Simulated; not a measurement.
This run works on a generated trial structure, not on a known crystal.

Input and command of a plane-wave DFT calculation:

```yaml
crystal:
  lattice:
    - [0.0, 3.61060941, 5.50649381]
    - [2.5517372, 0.0, 5.50649381]
    - [2.5517372, 3.61060941, 0.0]
  atoms:
    - { symbol: Tm, position: [0.5, 0.5, 0.5] }
    - { symbol: Tm, position: [0.75, 0.75, 0.75] }
    - { symbol: As, position: [0.81902389, 0.81902389, 0.18097611] }
    - { symbol: As, position: [0.18097611, 0.18097611, 0.81902389] }
basis:
  ecutwfc: 690
kpoints:
  mp_grid: { grid: [5, 5, 5] }
hamiltonian:
  xc: pbe
  pseudopotentials:
    kind: paw
    paw: { Tm: "pseudopotentials/pbe/nc/lanthanide_3plus/Tm.nc.paw" }
scf:
  occupations: { method: gaussian, width: 0.2 }
  lower_state_search: "off"
output:
  forces: true
  stress: true
  eigenvalues: true
relax:
  adjacent_minimum: "off"
  f_tol: 0.08
  max_steps: 16
  cell: { stress_tol: 0.8 }
```

```bash
dft run input.yaml --threads 1 --pin off --max-ram 2816MiB --backend cpu --events-out ev --progress --plain --runs-dir out
```

Processor: Intel(R) Xeon(R) Platinum 8375C CPU @ 2.90GHz (Ice Lake), 1 thread, on a host shared with other jobs.

Question: How long does it run, and how much memory does it take?

Answer: About 5.2 min, peak memory 0.56 GiB. It solves 32 bands at 27 k points (after reduction by symmetry) with about 4113 plane waves (on the last cell), in 108 SCF iterations over 16 ionic steps.

With its 4f electrons in the core of a norm-conserving potential, the lanthanide is trivalent by construction, without f bands, f moments or other valences.
